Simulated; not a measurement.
## Notes on Cs2ReCl6

```xyz
9
Lattice="0.0000 5.3583 5.3583 5.3583 0.0000 5.3583 5.3583 5.3583 0.0000" Properties=species:S:1:pos:R:3 pbc="T T T"
Re    0.0000    0.0000    0.0000
Cs    2.6792    2.6792    2.6792
Cs    8.0375    8.0375    8.0375
Cl    2.3916    5.3583    5.3583
Cl    8.3250    5.3583    5.3583
Cl    5.3583    2.3916    5.3583
Cl    5.3583    8.3250    5.3583
Cl    5.3583    5.3583    2.3916
Cl    5.3583    5.3583    8.3250
```

Level: r2SCAN, collinear spin; 500 eV; 4×4×4 Γ-centred mesh; fermi-dirac occupations (width 0.051 eV); the program, fixed geometry.

Magnetic state (reached from a saved solution, and it need not be the lowest): Re1 up.

Problem. How is the charge shared?

Solution. Bader charges in e: Cs +0.90, Re +1.83, Cl -0.60. In the mean Re gives up most and Cl takes most.

Problem. What is the character of the valence top and the conduction bottom?

Solution. Within 0.7 eV of the edges, the states project mainly on Re d (56 %) and Cl p (41 %) below the gap and on Re d (77 %) and Cl p (19 %) above it.

Problem. Metal or insulator? Give the gap.

Solution. The gap is 2.03 eV, indirect or between spins (the least direct gap found is 3.11 eV).

Problem. What is the formation energy?

Solution. -1.64 eV an atom against the elements' usual phases (free molecules for gases, crystals otherwise, with no correction for O₂ or N₂), so it is bound against them; other compounds may still compete. Relaxing would lower it.

Problem. Describe some of the short contacts.

Solution. Re–Cl at 2.39 Å: least valence density 0.59 e/Å³ and ELF 0.28 there. Cs–Cl at 3.80 Å: least valence density 0.04 e/Å³ and ELF 0.02 there, so no covalent bond. Both are smooth PAW fields, read partly inside the augmentation spheres.

Origin: a known structure type with other elements, at an estimated volume, so it need not be a known compound. Caveats: no spin-orbit coupling, which can shift this gap by tenths of an eV.

Run time: the run behind this (9 atoms in its input) took 50 s on 2 threads (processor not recorded). The program was a development build.
